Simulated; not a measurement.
Input

```yaml
crystal:
  lattice:
    - [2.5103718281, 0.0, 0.0]
    - [-1.255185914, 2.1740457761, 0.0]
    - [0.0, 0.0, 8.2259842974]
  atoms:
    - { symbol: Ni, position: [0.0, 0.0, 0.0], spin: -0.657 }
    - { symbol: Ni, position: [0.0, 0.0, 0.5], spin: -0.657 }
    - { symbol: Ni, position: [0.3333333333, 0.6666666667, 0.25], spin: -0.669 }
    - { symbol: Ni, position: [0.6666666667, 0.3333333333, 0.75], spin: -0.669 }
hamiltonian:
  xc: pbesol
  pseudopotentials:
    kind: paw
    paw:
      Ni: "pseudopotentials/Ni.paw"
basis:
  ecutwfc: 420
  fft_grid_basis: typed
kpoints:
  mp_grid: { grid: [17, 17, 5], shift: [0, 0, 0] }
magnetization:
  spin_polarized: true
scf:
  occupations: { method: fermi_dirac, width: 0.05 }
  lower_state_search: "off"
output:
  stress: true
```

Output

```
Warning: the record states the generating functional pbe (its physics header spells it `PBE`), which answers neither for hamiltonian.xc's functional nor for the pbesol family's — results may be inconsistent (PPs are generated against a specific XC)
Engine: dft, aarch64-unknown-linux-gnu
Pseudopotentials: kind: paw
Pseudopotential: Ni, paw, valence charge 18, recommended cutoff 420 eV (normal) 
Functional definition: PBEsol
  exchange = pbesol_x
  correlation = pbesol_c
Crystal: 4 atoms, lattice volume = 44.895 Å³
Basis set: ecut = 420 eV, 885 PW (Γ)
Bands: 45, of which v1, the nominal top of the filled ones, is band 36 counted from 1 (35 counted from 0)
Symmetry: 24 space group operations
Space group: P63/mmc (ITA 194), of the structure as read, at distance tolerance 3.6e-5 Å
Magnetic group: BNS 194.263 (UNI 1493), of the structure as read, at distance tolerance 3.6e-5 Å
k-points: 99 of 1445
Non-local potential: Ni, projectors of the file, l = 0: 3, l = 1: 2, l = 2: 3, l = 3: 1
PAW form: soft (Blöchl's): semilocal exchange-correlation on the pseudo side does not see the compensation charge
PAW frozen core: Ni, regenerated for the run's functional, and the local potential with it (the file was generated under x = pbe(κ = 0.804, μ = 0.2195149727645171), c = pbe(β = 0.06672455060314922))
PAW one-centre angular grid: Ni, 590 points (default); XC on 64 Gauss nodes
Initial density: superposition of atomic densities (chi_scale 0.1, normalization cell)
Starting moments: Σ|m| = 2.652 μB on 4 of 4 sites
Initial wavefunctions: pseudopotential atomic-orbital guess
Functional: x = pbesol(κ = 0.804, μ = 0.12345679012345678), c = pbesol(β = 0.046)
iter 1 solved again at ethr=9.03e-5 eV; its pass at ethr=3.10e-3 eV (dr2=6.50e-2 eV) is discarded
SCF iter   1: F=—  HF=-23219.625814 eV  |F-HF|=—  |Δ(HF+E_count)|=         —  Δρ=2.08e-2 (↑1.31e-2 ↓2.08e-2)  dr2=6.43e-2  dr2_m=7.93e-2  M=-2.492 μB ∫|m|=2.599 μB  β_m=1.00  ethr=9.03e-5  ⟨swp⟩=2.0  Hψ=42750  notcnv=0
spin=Collinear: Kerker preconditioning applied to the charge; magnetization (m = ρ↑ − ρ↓) channel mixes plain (no charge-response kernel on spin).
SCF iter   2: F=—  HF=-23219.650630 eV  |F-HF|=—  |Δ(HF+E_count)|=   2.48e-2  Δρ=1.17e-2 (↑7.70e-3 ↓1.17e-2)  dr2=5.43e-2  dr2_m=9.28e-3  M=-2.483 μB ∫|m|=2.725 μB  β_m=1.00  ethr=8.92e-5  ⟨swp⟩=2.0  Hψ=14257  notcnv=0
SCF iter   3: F=—  HF=-23219.671677 eV  |F-HF|=—  |Δ(HF+E_count)|=   2.10e-2  Δρ=9.58e-3 (↑9.58e-3 ↓8.39e-3)  dr2=6.56e-2  dr2_m=6.57e-3  M=-2.502 μB ∫|m|=2.786 μB  β_m=0.30  ethr=7.55e-5  ⟨swp⟩=2.0  Hψ=10378  notcnv=0
SCF iter   4: F=—  HF=-23219.675198 eV  |F-HF|=—  |Δ(HF+E_count)|=   3.52e-3  Δρ=5.38e-3 (↑5.38e-3 ↓3.74e-3)  dr2=4.95e-3  dr2_m=2.52e-3  M=-2.516 μB ∫|m|=2.809 μB  β_m=1.00  ethr=7.55e-5  ⟨swp⟩=2.3  Hψ=16263  notcnv=0
SCF iter   5: F=—  HF=-23219.695793 eV  |F-HF|=—  |Δ(HF+E_count)|=   2.06e-2  Δρ=1.96e-3 (↑1.78e-3 ↓1.96e-3)  dr2=8.01e-4  dr2_m=1.21e-3  M=-2.542 μB ∫|m|=2.852 μB  β_m=1.00  ethr=6.88e-6  ⟨swp⟩=2.0  Hψ=17921  notcnv=0  defer=17
SCF iter   6: F=—  HF=-23219.700438 eV  |F-HF|=—  |Δ(HF+E_count)|=   4.65e-3  Δρ=1.77e-3 (↑1.77e-3 ↓6.46e-4)  dr2=3.73e-4  dr2_m=5.25e-4  M=-2.562 μB ∫|m|=2.882 μB  β_m=1.00  ethr=1.11e-6  ⟨swp⟩=2.0  Hψ=12678  notcnv=0  defer=17
SCF iter   7: F=—  HF=-23219.704601 eV  |F-HF|=—  |Δ(HF+E_count)|=   4.16e-3  Δρ=9.97e-4 (↑6.64e-4 ↓9.97e-4)  dr2=1.30e-4  dr2_m=2.44e-4  M=-2.575 μB ∫|m|=2.902 μB  β_m=0.30  ethr=5.18e-7  ⟨swp⟩=2.0  Hψ=14578  notcnv=0  defer=17
Mixer restart at iter 7: flushing history
spin-set hold released at iteration 7 (site moments contracting): the magnetisation degrees of freedom join the quasi-Newton model from the next iteration; the mixer history was flushed
SCF iter   8: F=—  HF=-23219.707930 eV  |F-HF|=—  |Δ(HF+E_count)|=   3.33e-3  Δρ=1.24e-3 (↑1.04e-3 ↓1.24e-3)  dr2=7.28e-5  dr2_m=5.08e-4  M=-2.586 μB ∫|m|=2.916 μB  β_m=0.54  ethr=1.80e-7  ⟨swp⟩=2.1  Hψ=15216  notcnv=0  defer=17
SCF iter   9: F=—  HF=-23219.711834 eV  |F-HF|=—  |Δ(HF+E_count)|=   3.90e-3  Δρ=1.83e-3 (↑1.83e-3 ↓1.11e-3)  dr2=1.27e-3  dr2_m=6.03e-4  M=-2.619 μB ∫|m|=2.966 μB  β_m=0.82  ethr=1.01e-7  ⟨swp⟩=2.0  Hψ=16344  notcnv=0  defer=17
SCF iter  10: F=—  HF=-23219.713677 eV  |F-HF|=—  |Δ(HF+E_count)|=   1.84e-3  Δρ=8.33e-3 (↑8.33e-3 ↓2.66e-3)  dr2=4.61e-2  dr2_m=3.45e-3  M=-2.629 μB ∫|m|=2.982 μB  β_m=0.52  ethr=1.01e-7  ⟨swp⟩=2.8  Hψ=18886  notcnv=0  defer=20  recentre
SCF iter  11: F=—  HF=-23219.711909 eV  |F-HF|=—  |Δ(HF+E_count)|=   1.77e-3  Δρ=1.01e-4 (↑1.01e-4 ↓5.07e-5)  dr2=2.03e-6  dr2_m=1.68e-6  M=-2.632 μB ∫|m|=2.989 μB  β_m=0.63  ethr=1.01e-7  ⟨swp⟩=2.4  Hψ=17350  notcnv=0  defer=21
SCF iter  12: F=—  HF=-23219.711910 eV  |F-HF|=—  |Δ(HF+E_count)|=   5.45e-7  Δρ=3.97e-5 (↑3.97e-5 ↓2.97e-5)  dr2=4.52e-7  dr2_m=1.50e-7  M=-2.632 μB ∫|m|=2.989 μB  β_m=0.76  ethr=2.82e-9  ⟨swp⟩=2.1  Hψ=12619  notcnv=0  defer=21
SCF iter  13: F=—  HF=-23219.711910 eV  |F-HF|=—  |Δ(HF+E_count)|=   6.16e-7  Δρ=2.31e-5 (↑2.31e-5 ↓1.02e-5)  dr2=2.47e-7  dr2_m=2.99e-8  M=-2.632 μB ∫|m|=2.989 μB  β_m=0.71  ethr=6.28e-10  ⟨swp⟩=2.0  Hψ=15755  notcnv=0  defer=21
SCF iter  14: F=—  HF=-23219.711910 eV  |F-HF|=—  |Δ(HF+E_count)|=   3.72e-9  Δρ=2.22e-5 (↑2.22e-5 ↓1.83e-5)  dr2=3.62e-7  dr2_m=6.60e-9  M=-2.632 μB ∫|m|=2.989 μB  β_m=0.71  ethr=3.43e-10  ⟨swp⟩=2.0  Hψ=15766  notcnv=0  defer=21
iter 15 met the thresholds in force, and the SCF goes on: an eigenvalue changes by 1.15 meV, over its tolerance of 0.50 meV (output.eigenvalues, Limitations)
SCF iter  15: F=-23219.711910 eV  HF=-23219.711910 eV  |F-HF|=6.61e-8  |Δ(HF+E_count)|=   4.52e-8  Δρ=9.83e-6 (↑9.83e-6 ↓6.52e-6)  dr2=6.38e-8  dr2_m=4.41e-9  M=-2.632 μB ∫|m|=2.989 μB  β_m=0.64  ethr=1.39e-10  ⟨swp⟩=2.9  Hψ=29399  notcnv=0
SCF iter  16: F=-23219.711910 eV  HF=-23219.711910 eV  |F-HF|=1.11e-8  |Δ(HF+E_count)|=   7.83e-9  Δρ=4.37e-6 (↑4.37e-6 ↓1.29e-6)  dr2=1.15e-8  dr2_m=1.31e-9  M=-2.632 μB ∫|m|=2.989 μB  ethr=8.86e-11  ⟨swp⟩=2.1  Hψ=26972  notcnv=0
SCF 1 converged in 16 iterations: F = -23219.711910 eV  dr2 = 1.15e-8
SCF converged after 16 iterations
an eigenvalue changed by more than its tolerance at an iteration that met the thresholds in force, so the SCF went on 1 time: the last check found none over its tolerance
Magnetization: -2.6323 μB (34.6839 up, 37.3161 down)
Absolute magnetization: 2.9924 μB (∫|ρ↑−ρ↓|, with the PAW one-centre terms)
Spin contamination: 0.0291 ħ² per cell (⟨S²⟩ above its minimum at these occupations)
Per-site moments (μB) at R_I (Å): [(-0.6916580508216733, 1.0355283790961602), (-0.691658050821674, 1.0355283790961602), (-0.7008059040915814, 1.0355283790961602), (-0.7008059040915812, 1.0355283790961602)]
Free energy (F): -23219.711910 eV
Harris-Foulkes:  -23219.711910 eV  (|F-HF|=1.11e-8)
Internal energy: -23219.648741 eV  (E = F + TS)
E sigma→0 (E₀):  -23219.680326 eV
Entropy (-TS):   -0.063169 eV (-15.792 meV/atom)
Fermi energy:    17.313613 eV
--- Per-component energies (eV) ---
  E_band       = -1189.544663
  E_kinetic    = 1126.477404
  E_local      = -13947.537973  (includes V_loc(G=0)·N_el)
  E_nonlocal   = 2546.510415
  E_hartree    = 5806.618901
  E_xc         = -336.172859
  E_vxc        = -434.998306  (∫ρ·V_xc dr)
  E_paw        = -6379.491777  (= ΣΔE_a)
  E_vpaw       = -2093.234557  (= ΣTr[D̂ρ^β])
  E_aug_tail   = 0.001827  (compensation charges beyond the density's cutoff)
  E_ewald      = -12036.843834
  E_core_change = 0.789155  (= ΣΔE_core)
  E_smearing   = -0.063169  (= −TS)
  E_closure    = -0.000000  (closes the sum)
  Σ components = -23219.711910   (vs F -23219.711910, Δ=0.00e0)
--- Stress (GPa, compression-positive) ---
      -14.492359       0.000000       0.000000
        0.000000     -14.492359       0.000000
        0.000000       0.000000     -14.462651
  P = ⅓ Tr σ = -14.4825 GPa (-144.825 kbar)
```

Run time: the PBEsol equation of state behind this (4 atoms in its input) took 18 s (wall time) on 2 threads (processor not recorded). The program was a development build.
